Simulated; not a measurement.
Method: DFT PBE, scalar-relativistic, plane waves, PAW. Settings: cutoff 420 eV, Γ-centred meshes spaced at most about 0.3 Å⁻¹, and about 0.25 Å⁻¹ or finer for metals (2π included), Gaussian smearing. Spin is collinear in cells that carry moments; the others ran without spin or lost their moments.

Each guess is relaxed in cell and atoms at zero pressure, on a coarse mesh first where it starts far from rest and then on a converged one. The steps can't lower the symmetry of the start, but it can rise. Energies are static (0 K, no zero-point motion).

Two unrelaxed guesses for Mg₂Si₃N:

A.

```yaml
crystal:
  lattice:
    - [5.41018, 0.00000, 0.00000]
    - [-2.70509, 4.68535, 0.00000]
    - [0.00000, 0.00000, 3.27758]
  atoms:
    - { symbol: Mg, position: [0.33333, 0.66667, 0.00000] }
    - { symbol: Mg, position: [0.66667, 0.33333, 0.00000] }
    - { symbol: Si, position: [0.50000, 0.00000, 0.50000] }
    - { symbol: Si, position: [0.50000, 0.50000, 0.50000] }
    - { symbol: Si, position: [0.00000, 0.50000, 0.50000] }
    - { symbol: N, position: [0.00000, 0.00000, 0.00000] }
```

B.

```yaml
crystal:
  lattice:
    - [2.45487, -4.41801, 0.00000]
    - [2.45487, 4.41801, 0.00000]
    - [0.00000, 0.00000, 4.05178]
  atoms:
    - { symbol: Mg, position: [0.50000, 0.00000, 0.50000] }
    - { symbol: Mg, position: [0.00000, 0.50000, 0.50000] }
    - { symbol: Si, position: [0.67796, 0.32204, 0.00000] }
    - { symbol: Si, position: [0.32204, 0.67796, 0.00000] }
    - { symbol: Si, position: [0.50000, 0.50000, 0.50000] }
    - { symbol: N, position: [0.00000, 0.00000, 0.00000] }
```

Question: Where do they end, and which end is lower?

Answer: B ends lower, by 0.57 eV/atom. A: P6/mmm at 13.8 Å³/atom → P6/mmm at 17.3 Å³/atom; B: Cmmm at 14.6 Å³/atom → Cmmm at 18.5 Å³/atom. Counting Mg or Si atoms around N (for each partner element, those within 1.25 times its shortest distance or 1.15 times the sum of covalent radii, where it is the nearest in units of that sum or under 1.3; the shortest distance is added where it exceeds 1.18 times the sum of covalent radii), the end of A has N 6 from 2.8 Å and the end of B has N 2. The end of A holds Si–Si nets (shortest 2.38 Å); the end of B holds Si–Si chains (shortest 2.44 Å). End of A. Conventional cell: a = 4.765 Å, c = 5.289 Å. Mg is surrounded by 3 Mg at 2.75 Å, 3 N at 2.75 Å and 6 Si at 2.98 Å; Si has 4 Si at 2.38 Å and 4 Mg at 2.98 Å; N is surrounded by 6 Mg at 2.75 Å. End of B. Conventional cell: a = 6.614 Å, b = 9.204 Å, c = 3.649 Å. Mg has 6 Si at 2.83–2.94 Å, 2 Mg at 3.31 Å, 4 N at 3.37 Å and 2 Mg at 3.65 Å; Si on a site of symmetry 2mm has 1 N at 1.68 Å, 2 Si at 2.44 Å and 4 Mg at 2.94 Å; N has 2 Si at 1.68 Å and 8 Mg at 3.37 Å; 1 more site not described.

Ends held by symmetry can be saddle points. Neither end is the lowest form computed: that has space group P-3m1 (No. 164) and lies 0.33 eV/atom below the better end. Even the lowest of the cells shown lies +0.24 eV/atom against the elements. The magnetic state reached may not be the lowest. Some types were kept out of the candidates beforehand, so the set may lack a known form.
